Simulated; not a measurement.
# CdO: the cell at several levels of theory

Cell and atoms of CdO in the CsCl structure are relaxed in turn with PBE and r2SCAN. This is a trial cell built on a prototype, not taken from a measured structure, and it needn't be the compound's ground state.

Program: an electronic-structure code. PAW datasets, plane waves, zero pressure. Simulation only: spin-unpolarised, and no claim that this is the phase found in nature.

## (1) Starting point

This is the cell as the run starts from it, not yet at rest; its lengths are not the crystal's.

It is cubic, Pm-3m (No. 221); conventional cell a = 2.535 Å, 8.14 Å³ an atom. Cd has 8 O at 2.20 Å; O has 8 Cd at 2.20 Å.

As a file:

```xyz
2
Lattice="2.5346 0.0000 0.0000 0.0000 2.5346 0.0000 0.0000 0.0000 2.5346" Properties=species:S:1:pos:R:3 pbc="T T T"
Cd    0.0000    0.0000    0.0000
O     1.2673    1.2673    1.2673
```

## (2) Relaxation with PBE

Contents of input.yaml:

```yaml
crystal:
  lattice:
    - [2.5345965493, 0.0, 0.0]
    - [0.0, 2.5345965493, 0.0]
    - [0.0, 0.0, 2.5345965493]
  atoms:
    - { symbol: Cd, position: [0.0, 0.0, 0.0] }
    - { symbol: O, position: [0.5, 0.5, 0.5] }
kpoints:
  mp_grid: { grid: [10, 10, 10] }
hamiltonian:
  xc: pbe
scf:
  occupations: { method: fermi_dirac, width: 0.02 }
relax:
  f_tol: 0.005
  cell: {}
```

Started as:

```bash
> dft run input.yaml --threads 2 --pin off --max-ram 2211MiB --backend cpu --events-out ev --progress --plain --runs-dir out
```

Further steps of the session: Relaxation with r2SCAN.

What does the calculation give? Wanted: for each run, a; volume; space group; SCF geometries.

The runs gave:

| level | a (Å) | volume (Å³/atom) | space group | SCF geometries |
| --- | --- | --- | --- | --- |
| PBE | 2.933 | 12.614 | Pm-3m | 13 |
| r2SCAN | 2.889 | 12.051 | Pm-3m | 5 |

**Reading.** The first relaxation changed the volume by +54.9 % from the start. The volume runs from r2SCAN (least) to PBE (most), a spread of 4.7 %, or 1.5 % in length if all axes shared it alike. The meshes differ: PBE 10×10×10, r2SCAN 8×8×8.

Wall time of the runs with 2 atoms in the input: r2SCAN relaxation, 6.7 s; PBE relaxation, 8.3 s. They ran on 2 threads of Arm Neoverse V1. The times give a sense of scale, and aren't a controlled comparison. The hosts were shared, and the program was a development build.
